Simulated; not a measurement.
# F-GeGe-F chair monolayer in a perpendicular field, part 2 of 4

Aim: how the F-GeGe-F chair monolayer screens a field along its normal, and what the field does to its bands. A positive field points along +c.

Plane-wave DFT, PBE-D4, built-in PAW (the session's first sound run).

So far. Step 2 (Relaxing the slab): The lattice constant a goes from 3.960 to 4.248 Å.

## (3) Single point, field 0

A sawtooth potential applies the field, turning back in the middle of the vacuum. With the dipole correction the typed value is the field outside the slab. The induced dipole is small, so the SCF threshold is tight.

The cell differs from the one that the last finished run ended in (c 32.480 → 22.135 Å).

The input, input.yaml:

```yaml
crystal:
  lattice:
    - [4.2483068859, 0.0, 0.0]
    - [-2.124153443, 3.6791416863, 0.0]
    - [0.0, 0.0, 22.1349349238]
  atoms:
    - { symbol: F, position: [0.6666666667, 0.3333333333, 0.4065970842] }
    - { symbol: Ge, position: [0.6666666667, 0.3333333333, 0.486553638] }
    - { symbol: Ge, position: [0.3333333333, 0.6666666667, 0.513446362] }
    - { symbol: F, position: [0.3333333333, 0.6666666667, 0.5934029158] }
kpoints:
  mp_grid: { grid: [12, 12, 1] }
  band_path:
    path: [[0, 0, 0], [0.5, 0, 0], [0.33333333, 0.33333333, 0], [0, 0, 0]]
    npoints: 16
hamiltonian:
  xc: pbe
  dispersion: d4
scf:
  occupations: { method: fermi_dirac, width: 0.05 }
  convergence: { dr2_threshold: 1.0e-10 }
efield:
  axis: 3
  dipole_correction: true
  ramp_position: 0.97
  ramp_width: 0.06
  amplitude: 0
output:
  dos: { projected: true, e_range: [-6, 5] }
  bader: true
  write_potential: true
  write_density: true
  volumetric_format: npy
  elf: true
```

Launch:

```sh
dft run input.yaml --threads 4 --pin off --max-ram 6144MiB --backend cpu --events-out ev --progress --plain --runs-dir out
```

Numbers of over 12 decimals in the logs are rounded to 6 here.

The program printed:

```text
[...]
Crystal: 4 atoms, lattice volume = 345.972 Å³
Basis set: ecut = 420 eV, 6727 PW (Γ)
Bands: 26, of which v1, the nominal top of the filled ones, is band 21 counted from 1 (20 counted from 0)
Symmetry: 6 space group operations
k-points: 19 of 144 (time reversal used)
[...]
SCF iter   1: F=—  HF=-10207.001270 eV  |F-HF|=—  |Δ(HF+E_count)|=         —  Δρ=1.98e-3  dr2=9.60e-3  ethr=1.77e-3  p=-0.000 e·Å  D=-7.24e-15 V/Å  ΔV_dip=0.00 eV  dr2_dipole=1.70e-9  V_vac-E_F(+/−)=7.16/7.16 eV  ⟨swp⟩=6.8  Hψ=2407  notcnv=0
efield: sawtooth ramp at fractional position 0.9700 (set: `efield.ramp_position`, or a place that a band, a saddle search or an elastic batch's reference lends), width 0.0600; the density the first Hamiltonian is built on has a dipole p = -0.000 e·Å; the dipole correction subtracts the counter field D = -7.24e-15 V/Å, which shifts the + side's vacuum level by +0.00 eV against the − side's; the planar-averaged density in the ramp window peaks in size at 1.6e-5 e/Å³
[...]
SCF iter   2: F=—  HF=-10207.003517 eV  |F-HF|=—  |Δ(HF+E_count)|=   2.25e-3  Δρ=1.38e-3  dr2=5.42e-3  ethr=2.29e-5  p=0.000 e·Å  D=2.56e-5 V/Å  ΔV_dip=-0.00 eV  dr2_dipole=1.50e-8  V_vac-E_F(+/−)=6.96/6.96 eV  ⟨swp⟩=2.1  Hψ=1125  notcnv=0  defer=17
[...]
SCF iter   9: F=-10207.001747 eV  HF=-10207.001747 eV  |F-HF|=3.27e-11  |Δ(HF+E_count)|=  1.27e-11  Δρ=8.17e-8  dr2=1.61e-11  ethr=1.00e-12  p=-0.000 e·Å  D=-1.53e-7 V/Å  ΔV_dip=0.00 eV  dr2_dipole=5.00e-13  V_vac-E_F(+/−)=7.02/7.02 eV  ⟨swp⟩=7.7  Hψ=1665  notcnv=0
SCF 1 converged in 9 iterations: F = -10207.001747 eV  dr2 = 1.61e-11
[...]
NSCF: frozen V_eff on 49 k-points
efield: sawtooth ramp at fractional position 0.9700 (kept from the solve that this one continues, or follows in the run), width 0.0600; the density the first Hamiltonian is built on has a dipole p = -0.000 e·Å; the dipole correction subtracts the counter field D = -1.53e-7 V/Å, which shifts the + side's vacuum level by +0.00 eV against the − side's; the planar-averaged density in the ramp window peaks in size at 1.7e-5 e/Å³
[...]
SCF converged after 9 iterations
Free energy (F): -10207.001747 eV
[...]
Internal energy: -10206.999858 eV  (E = F + TS)
E sigma→0 (E₀):  -10207.000803 eV
Entropy (-TS):   -0.001889 eV (-0.472 meV/atom)
Fermi energy:    -4.441393 eV
Dipole field:    D = 0.000001 V/Å  (p = 0.000001 e·Å, saw-weighted, corrected)
Work function:   Φ+ = 7.0241 eV   Φ− = 7.0241 eV
Levels:          The Fermi level and band energies are counted from a zero that moves with the ramp; work functions are not
[...]
--- Band table (eV; the first three rows and the last of 19) ---
  k-point 0: bands = [... 17 lower, -8.3200, -8.3200, -4.5641, -4.4805, -4.4805, -2.4969, -0.4979, -0.4979, ... 1 higher]
  k-point 1: bands = [... 17 lower, -8.3199, -8.3130, -5.5502, -4.5908, -3.5411, -2.3839, -0.5293, -0.2434, ... 1 higher]
  k-point 2: bands = [... 17 lower, -8.3212, -8.2961, -6.4420, -4.8454, -2.8996, -2.1259, -0.2765, 0.4349, ... 1 higher]
  k-point 18: bands = [... 17 lower, -8.4284, -7.9821, -7.9821, -6.5095, 0.0290, 0.0290, 1.0287, 1.0287, ... 1 higher]
--- Bader charges: 4 sites ---
  site symbol  charge [e]  shift [e]
     0      F     -0.6721     0.0048
     1     Ge      0.6721     0.0048
     2     Ge      0.6721     0.0048
     3      F     -0.6721     0.0048
  estimated error of the sums over rays = 2.3e-4 e
```

It took 20 s on 4 threads of Arm Neoverse V2, shared host; peak memory 0.67 GiB; 77 s of CPU time.

This step gave:

```yaml
energy_at_zero_smearing: -10207.0008 eV
work_function_upper_face: 7.024 eV
dipole_along_the_normal: 1.09e-6 e·Å
```

Running mean over a fixed 2.5 Å (it still follows the layers) of the planar mean; the ramp of the sawtooth is left out. Electron's electrostatic potential energy less the Fermi level against z:

| z (Å) | electron's electrostatic potential energy less the Fermi level (eV) |
| --- | --- |
| 3 | 7.02 |
| 4 | 7.02 |
| 5 | 7.02 |
| 6 | 7.02 |
| 7 | 6.97 |
| 8 | 5.59 |
| 9 | 3.31 |
| 10 | -1.95 |
| 11 | -4.49 |
| 12 | -2.55 |
| 13 | 2.75 |
| 14 | 5.32 |
| 15 | 6.93 |
| 16 | 7.02 |
| 17 | 7.02 |
| 18 | 7.02 |
| 19 | 7.02 |

The density of states has structure finer than the step of the table below, so its rows give means over 0.25 eV, whole bins alone (the curve runs from -6 to 1.99 eV). Peaks (eV: height): -4.870: 7.75, -4.730: 15.9, -4.350: 9.28, -3.900: 33.9, -3.350: 5.69.

Table of density of states by energy, zero at the Fermi level; means over each step:

energy (eV), density of states (states/eV a cell) and a bar:
```
    -5.25        0.0 
    -5.00        3.5 ###########
    -4.75        9.9 ##############################
    -4.50        4.9 ###############
    -4.25        5.7 #################
    -4.00        8.1 ########################
    -3.75        8.6 ##########################
    -3.50        1.6 #####
    -3.25        2.9 #########
    -3.00        1.2 ####
    -2.75        0.7 ##
    -2.50        0.5 #
    -2.25        0.3 #
    -2.00        1.0 ###
    -1.75        1.2 ####
    -1.50        1.3 ####
    -1.25        1.7 #####
    -1.00        1.5 #####
    -0.75        0.9 ###
    -0.50        0.7 ##
    -0.25        0.5 ##
     0.00        0.1 
     0.25        0.0 
     0.50        0.1 
     0.75        0.1 
     1.00        0.2 
     1.25        0.2 #
     1.50        0.5 #
     1.75        1.6 #####
```

Projected DOS per atom over height of the atomic layer and energy from the Fermi level. Layers: F Ge Ge F from below.

Values in states/eV, 22 rows by 4 columns, each cell a mean:
```
0.04 0.74 0.74 0.04
0.01 0.20 0.20 0.01
0.00 0.08 0.08 0.00
0.00 0.04 0.04 0.00
0.00 0.02 0.02 0.00
0.01 0.07 0.07 0.01
0.05 0.24 0.24 0.05
0.09 0.36 0.36 0.09
0.20 0.64 0.64 0.20
0.19 0.47 0.47 0.19
0.22 0.38 0.38 0.22
0.09 0.14 0.14 0.09
0.13 0.13 0.13 0.13
0.31 0.17 0.17 0.31
1.14 0.27 0.27 1.14
2.03 0.16 0.16 2.03
3.60 0.19 0.19 3.60
2.00 0.68 0.68 2.00
3.07 1.20 1.20 3.07
0.54 0.28 0.28 0.54
0.00 0.00 0.00 0.00
0.00 0.00 0.00 0.00
```
Columns: height of the atomic layer (Å) from 9 to 13.1 (not evenly spaced); rows upwards: energy from the Fermi level (eV) from -5.96 to 1.96.

Electronic bands along the path, in eV, zero at the Fermi level:

```
  point  band 18  band 19  band 20  band 21  band 22  band 23  band 24  band 25
      Γ    -3.88    -3.88    -0.12    -0.04    -0.04     1.94     3.94     3.94
halfway    -3.88    -3.83    -2.66    -0.68     1.76     2.54     5.08     5.82
      M    -3.90    -3.75    -3.37    -1.09     1.52     3.68     4.87     8.13
halfway    -3.95    -3.67    -3.41    -1.72     3.02     3.89     4.86     7.06
      K    -3.99    -3.54    -3.54    -2.07     4.47     4.47     5.47     5.47
halfway    -3.91    -3.80    -2.85    -1.13     2.46     3.08     4.17     6.65
      Γ    -3.88    -3.88    -0.12    -0.04    -0.04     1.94     3.94     3.94
```

Electrostatic potential energy in the ca plane at fractional y = 0.333, with atoms of F and Ge within 0.2 Å of it. With pseudopotentials it is smooth inside the atoms' cores, unlike the true potential.

Ten even steps from '0' (-35 eV) to '9' (3 eV), each cell a mean:
```
99999999999999999999998777788999999999999999
99999999999999999997787422478999999999999999
99999999999999999960025000057899999999999999
99999999999999999930003000047899999999999999
99999999999999999961035100158899999999999999
99999999999999999998887533578999999999999999
99999999999999999999998777788999999999999999
99999999999999999999999888888999999999999999
99999999999999999999999888778899999999999999
99999999999999999999999888778899999999999999
99999999999999999999999888888999999999999999
```
Columns run along c (16.0 Å, from fractional 0.09 to 0.81 of the cell; values clipped at the 3rd and 97th percentile), rows up along a (4.2 Å). Atoms in or near the plane, at fractional coordinates: F at (0.41, 0.67), Ge at (0.49, 0.67).

Valence density in the ca plane at fractional y = 0.333, with atoms of F and Ge within 0.2 Å of it. It is the smooth field of the valence electrons, not physical close to the nuclei.

Values in e/Å³, 6 rows by 16 columns, each cell a mean:
```
 0  0  0  0  0  0  0  0  0  0  0  0  0  0  0  0
 0  0  0  0  0  0  1  6  5 10  0  0  0  0  0  0
 0  0  0  0  0  0  1  4  3  6  0  0  0  0  0  0
 0  0  0  0  0  0  0  0  0  0  0  0  0  0  0  0
 0  0  0  0  0  0  0  0  0  0  0  0  0  0  0  0
 0  0  0  0  0  0  0  0  0  0  0  0  0  0  0  0
```
Columns run along c (16.0 Å, from fractional 0.09 to 0.81 of the cell), rows up along a (4.2 Å). Atoms in or near the plane, at fractional coordinates: F at (0.41, 0.67), Ge at (0.49, 0.67).

ELF in the ca plane at fractional y = 0.333, with atoms of F and Ge within 0.2 Å of it. It is the smooth field of the valence electrons, not physical close to the nuclei.

Ten even steps from '0' (0.00) to '9' (0.81), each cell a mean:
```
00000000000000000245421367863000000000000000
00000000000000001479963344564100000000000000
00000000000000002699994201354100000000000000
00000000000000002698685100254100000000000000
00000000000000002599984211354100000000000000
00000000000000001378862345664000000000000000
00000000000000000134311368862000100000000000
00000000000000000000000367752012210000000000
00000000000000000000000256642123321000000000
00000000000000000000000256642123321000000000
00000000000000000011000367752002210000000000
```
Columns run along c (16.0 Å, from fractional 0.09 to 0.81 of the cell), rows up along a (4.2 Å). Atoms in or near the plane, at fractional coordinates: F at (0.41, 0.67), Ge at (0.49, 0.67).

The work function of the upper face is 7.02 eV.

## (4) Atoms held, field 0.05 V/Å

Changes to input.yaml since step 3:

```diff
@@ -26,6 +26,4 @@
   ramp_width: 0.06
-  amplitude: 0
+  amplitude: 0.05
 output:
-  dos: { projected: true, e_range: [-6, 5] }
-  bader: true
   write_potential: true
@@ -33,2 +31 @@
   volumetric_format: npy
-  elf: true
```

The program printed:

```text
[...]
Crystal: 4 atoms, lattice volume = 345.972 Å³
Basis set: ecut = 420 eV, 6727 PW (Γ)
Bands: 26, of which v1, the nominal top of the filled ones, is band 21 counted from 1 (20 counted from 0)
Symmetry: 6 space group operations
k-points: 19 of 144 (time reversal used)
[...]
k-point 0: bands = [... 17 lower, -8.3175, -8.3175, -4.5642, -4.4805, -4.4805, -2.4971, -0.4979, -0.4979, ... 1 higher]
  k-point 1: bands = [... 17 lower, -8.3176, -8.3111, -5.5503, -4.5908, -3.5411, -2.3840, -0.5294, -0.2434, ... 1 higher]
  k-point 2: bands = [... 17 lower, -8.3193, -8.2951, -6.4420, -4.8455, -2.8996, -2.1260, -0.2766, 0.4349, ... 1 higher]
  k-point 18: bands = [... 17 lower, -8.4280, -7.9961, -7.9676, -6.5094, 0.0265, 0.0312, 1.0261, 1.0311, ... 1 higher]
[key lines of the parts left out:]
SCF converged after 12 iterations
Free energy (F): -10207.002118 eV
Fermi energy:    -4.441414 eV
Dipole field:    D = 0.007762 V/Å  (p = 0.014840 e·Å, saw-weighted, corrected)
```

Run time: 8.5 s. Hardware: 4 threads; peak memory 0.62 GiB.

The dipole is 0.0148 e·Å.

## (5) Single point, field -0.05 V/Å

Changes to input.yaml since step 4:

```diff
@@ -26,3 +26,3 @@
   ramp_width: 0.06
-  amplitude: 0.05
+  amplitude: -0.05
 output:
```

The program printed:

```text
[...]
Crystal: 4 atoms, lattice volume = 345.972 Å³
Basis set: ecut = 420 eV, 6727 PW (Γ)
Bands: 26, of which v1, the nominal top of the filled ones, is band 21 counted from 1 (20 counted from 0)
Symmetry: 6 space group operations
k-points: 19 of 144 (time reversal used)
[...]
k-point 0: bands = [... 17 lower, -8.3175, -8.3175, -4.5642, -4.4805, -4.4805, -2.4971, -0.4979, -0.4979, ... 1 higher]
  k-point 1: bands = [... 17 lower, -8.3176, -8.3111, -5.5503, -4.5908, -3.5411, -2.3840, -0.5294, -0.2434, ... 1 higher]
  k-point 2: bands = [... 17 lower, -8.3193, -8.2951, -6.4420, -4.8455, -2.8996, -2.1260, -0.2766, 0.4349, ... 1 higher]
  k-point 18: bands = [... 17 lower, -8.4280, -7.9961, -7.9676, -6.5094, 0.0265, 0.0312, 1.0261, 1.0311, ... 1 higher]
[key lines of the parts left out:]
SCF converged after 12 iterations
Free energy (F): -10207.002118 eV
Fermi energy:    -4.441414 eV
Dipole field:    D = -0.007762 V/Å  (p = -0.014840 e·Å, saw-weighted, corrected)
```

The job ended after 8 s (4 threads; peak memory 0.62 GiB; 31 s of CPU time).

The dipole is -0.0148 e·Å.

## (6) Atoms held, field 0.1 V/Å

Changes to input.yaml since step 5:

```diff
@@ -26,3 +26,3 @@
   ramp_width: 0.06
-  amplitude: -0.05
+  amplitude: 0.1
 output:
```

The program printed:

```text
[...]
Crystal: 4 atoms, lattice volume = 345.972 Å³
Basis set: ecut = 420 eV, 6727 PW (Γ)
Bands: 26, of which v1, the nominal top of the filled ones, is band 21 counted from 1 (20 counted from 0)
Symmetry: 6 space group operations
k-points: 19 of 144 (time reversal used)
[...]
k-point 0: bands = [... 17 lower, -8.3103, -8.3103, -4.5643, -4.4805, -4.4805, -2.4975, -0.4980, -0.4980, ... 1 higher]
  k-point 1: bands = [... 17 lower, -8.3109, -8.3055, -5.5503, -4.5909, -3.5412, -2.3845, -0.5295, -0.2435, ... 1 higher]
  k-point 2: bands = [... 17 lower, -8.3136, -8.2920, -6.4419, -4.8455, -2.8998, -2.1264, -0.2767, 0.4348, ... 1 higher]
  k-point 18: bands = [... 17 lower, -8.4269, -8.0097, -7.9527, -6.5092, 0.0239, 0.0334, 1.0235, 1.0335, ... 1 higher]
[key lines of the parts left out:]
SCF converged after 12 iterations
Free energy (F): -10207.003231 eV
Fermi energy:    -4.441469 eV
Dipole field:    D = 0.015523 V/Å  (p = 0.029679 e·Å, saw-weighted, corrected)
```

Run time: 7.8 s. Hardware: 4 threads; peak memory 0.62 GiB.

The dipole is 0.0297 e·Å.

## (7) Single point, field 0.2 V/Å

Changes to input.yaml since step 6:

```diff
@@ -26,3 +26,3 @@
   ramp_width: 0.06
-  amplitude: 0.1
+  amplitude: 0.2
 output:
```

The program printed:

```text
[...]
Crystal: 4 atoms, lattice volume = 345.972 Å³
Basis set: ecut = 420 eV, 6727 PW (Γ)
Bands: 26, of which v1, the nominal top of the filled ones, is band 21 counted from 1 (20 counted from 0)
Symmetry: 6 space group operations
k-points: 19 of 144 (time reversal used)
[...]
k-point 0: bands = [... 17 lower, -8.2852, -8.2852, -4.5647, -4.4807, -4.4807, -2.4993, -0.4983, -0.4983, ... 1 higher]
  k-point 1: bands = [... 17 lower, -8.2872, -8.2853, -5.5504, -4.5911, -3.5417, -2.3862, -0.5298, -0.2438, ... 1 higher]
  k-point 2: bands = [... 17 lower, -8.2929, -8.2802, -6.4415, -4.8456, -2.9005, -2.1277, -0.2771, 0.4345, ... 1 higher]
  k-point 18: bands = [... 17 lower, -8.4223, -8.0354, -7.9219, -6.5083, 0.0183, 0.0372, 1.0181, 1.0381, ... 1 higher]
[key lines of the parts left out:]
SCF converged after 12 iterations
Free energy (F): -10207.007683 eV
Fermi energy:    -4.441692 eV
Dipole field:    D = 0.031047 V/Å  (p = 0.059361 e·Å, saw-weighted, corrected)
```

The job ended after 8.2 s (4 threads; peak memory 0.62 GiB; 32 s of CPU time).

The dipole is 0.0594 e·Å.

## (8) Single point, field 0.3 V/Å

Changes to input.yaml since step 7:

```diff
@@ -26,4 +26,6 @@
   ramp_width: 0.06
-  amplitude: 0.2
+  amplitude: 0.3
 output:
+  dos: { projected: true, e_range: [-6, 5] }
+  bader: true
   write_potential: true
@@ -31 +33,2 @@
   volumetric_format: npy
+  elf: true
```

The program printed:

```text
[...]
Crystal: 4 atoms, lattice volume = 345.972 Å³
Basis set: ecut = 420 eV, 6727 PW (Γ)
Bands: 26, of which v1, the nominal top of the filled ones, is band 21 counted from 1 (20 counted from 0)
Symmetry: 6 space group operations
k-points: 19 of 144 (time reversal used)
[...]
k-point 2: bands = [... 17 lower, -8.2634, -8.2618, -6.4408, -4.8459, -2.9016, -2.1301, -0.2778, 0.4338, ... 1 higher]
  k-point 18: bands = [... 17 lower, -8.4150, -8.0590, -7.8898, -6.5067, 0.0120, 0.0404, 1.0124, 1.0423, ... 1 higher]
--- Bader charges: 4 sites ---
  site symbol  charge [e]  shift [e]
     0      F     -0.6837     0.0047
     1     Ge      0.6669     0.0048
     2     Ge      0.6771     0.0048
     3      F     -0.6604     0.0048
  estimated error of the sums over rays = 2.4e-4 e
[key lines of the parts left out:]
SCF converged after 12 iterations
Free energy (F): -10207.015103 eV
Fermi energy:    -4.442069 eV
Dipole field:    D = 0.046574 V/Å  (p = 0.089048 e·Å, saw-weighted, corrected)
```

The job ended after 21 s (4 threads; peak memory 0.65 GiB).

The dipole is 0.0890 e·Å.

## (9) Response, atoms held

This step: plane-wave DFT, PBE-D4, built-in PAW; response to a field along the normal, atoms held.

The dipoles give the slope, and the difference of two potentials shows where the field is screened.

This step gave:

| Property | Result |
| --- | --- |
| equivalent conductor thickness p/(ε₀AE) | 3.436 Å |
| distance between the outer atoms | 4.135 Å |

The dipole of the cell by applied field:

```csv
applied field (V/Å),dipole of the cell (e·Å)
-0.050,-0.0148
0.000,1.1e-6
0.050,0.0148
0.100,0.0297
0.200,0.0594
0.300,0.0890
```

Local field over the applied field, running mean. From the potentials at -0.05 and 0.05 V/Å; running mean over 2.5 Å. Table of local field over applied field by z:

```
z (Å)  local field over applied field
  4.5                           1.000
  5.0                           1.000
  5.5                           1.000
  6.0                           0.998
  6.5                           0.993
  7.0                           0.971
  7.5                           0.913
  8.0                           0.821
  8.5                           0.713
  9.0                           0.600
  9.5                           0.463
 10.0                           0.329
 10.5                           0.249
 11.0                           0.234
 11.5                           0.240
 12.0                           0.301
 12.5                           0.424
 13.0                           0.566
 13.5                           0.683
 14.0                           0.793
 14.5                           0.890
 15.0                           0.960
 15.5                           0.989
 16.0                           0.997
 16.5                           0.999
 17.0                           1.000
 17.5                           1.000
 18.0                           1.000
```

The induced electron density oscillates, so the rows of the table below give means over windows of 0.5 Å about each position, cut where the curve ends. Its maxima inside the range that stand out by 2 % of the span (Å: e/Å³ per V/Å): 8.56: 0.00280, 9.30: 0.00159, 10.48: 0.00338, 12.40: 7.6e-5, 13.13: -4.5e-4. Its minima: 9.00: 4.5e-4, 9.74: -7.6e-5, 11.66: -0.00338, 12.84: -0.00159, 13.58: -0.00280.

Electrons, planar mean, per unit field. Induced electron density against z; means over each step:

```csv
z (Å),induced electron density (e/Å³ per V/Å)
5.0,2.1e-7
5.5,1.0e-6
6.0,5.1e-6
6.5,2.4e-5
7.0,1.1e-4
7.5,4.3e-4
8.0,0.00142
8.5,0.00251
9.0,0.00114
9.5,5.9e-4
10.0,0.00102
10.5,0.00294
11.0,4.8e-4
11.5,-0.00267
12.0,-0.00174
12.5,-2.7e-4
13.0,-0.00108
13.5,-0.00225
14.0,-0.00183
14.5,-6.2e-4
15.0,-1.6e-4
15.5,-3.6e-5
16.0,-7.8e-6
16.5,-1.6e-6
17.0,-3.2e-7
```

By hand: between -0.05 and 0.05 V/Å the dipole changes by 0.02968 e·Å, a slope of 0.2968 e·Å²/V. A perfect conductor of thickness t has p = ε₀AEt, so t = 180.95 × 0.2968 / 15.630 = 3.44 Å (e/ε₀ = 180.95 V·Å, A in Å²).

The induced dipole is that of a conductor 3.44 Å thick.

[end of part 2 of 4]

[Logs are printed without paths, hosts, clocks, repeated set-up lines and the standing remarks that a program may print on its own settings, such as how far it seeks lower states.]

[Hosts, paths, dates, database ids (printed as entryN), source tags and the programs' standing remarks are cut or masked in the printed files.]

[Maps of the electrostatic potential energy from the program leave out the sawtooth potential of an applied field or a dipole correction, so their vacuum need not be flat; planar profiles and work functions include it.]

[The density of states shown here was stored with 400 of the rows of the run's finer table, so its peaks can read low, often by over a quarter, or be missed, and its means over a window can be off by a tenth or more.]
